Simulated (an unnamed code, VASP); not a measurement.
**MoSe2 in VASP and in the unnamed code**

```xyz
3
Lattice="1.6542 0.9550 6.5331 -1.6542 0.9550 6.5331 0.0000 -1.9101 6.5331" Properties=species:S:1:pos:R:3 pbc="T T T"
Mo    0.0000    0.0000   -0.0004
Se    0.0000    0.0000    8.1892
Se    0.0000    0.0000    4.8775
```

The cell was built by a generator and needn't be a form met in nature.

Alike in both runs: task single point; functional PBEsol; k mesh 6 × 6 × 6; no spin polarisation.

|  | VASP | unnamed code |
| --- | --- | --- |
| version | VASP 6.6.1 | unnamed code |
| potentials or method | VASP PAW PBE potentials, release 64 (Mo_sv, Se) | plane waves, PAW |
| plane-wave cutoff (eV) | 520 | 420 |
| occupations | gaussian, width 0.01 eV | fixed |
| valence electrons in the cell | 26 | 46 |

VASP gave:

```
gap on the k mesh at the Fermi level (eV)       : 0.91
pressure (GPa)                                  : -1.7
largest component of the traceless stress (GPa) : 1.23
rms of the force components (eV/Å)              : 0.022
```

**Question.** Estimate the unnamed code's values.

**Answer.** gap on the k mesh at the Fermi level (eV): 0.91; pressure (GPa): -2.0; largest component of the traceless stress (GPa): 1.16; rms of the force components (eV/Å): 0.043.

Atom by atom the forces differ by 0.021 eV/Å (rms over components). The two sets of potentials don't hold the same shells in valence.

Caveats: the PAW data sets were made with another functional, which shifts forces and pressure a little (VASP). A k mesh can miss the band edges.

Run times:

|  | VASP | unnamed code |
| --- | --- | --- |
| wall time | not given | 2.9 s |
| run on | 1 core | 4 threads |
| processor | Intel Xeon Platinum 8488C (Sapphire Rapids) | not recorded |
| launch command | `mpirun -np 1 vasp_std > vasp.out` | `dft run input.yaml --threads 4 --pin off --max-ram 3686MiB --backend cpu --events-out ev --progress --plain --runs-dir out` |

Each time is that of a single run on a shared host, so it is rough. A time includes anything else that the run computed. The unnamed code was a development build.
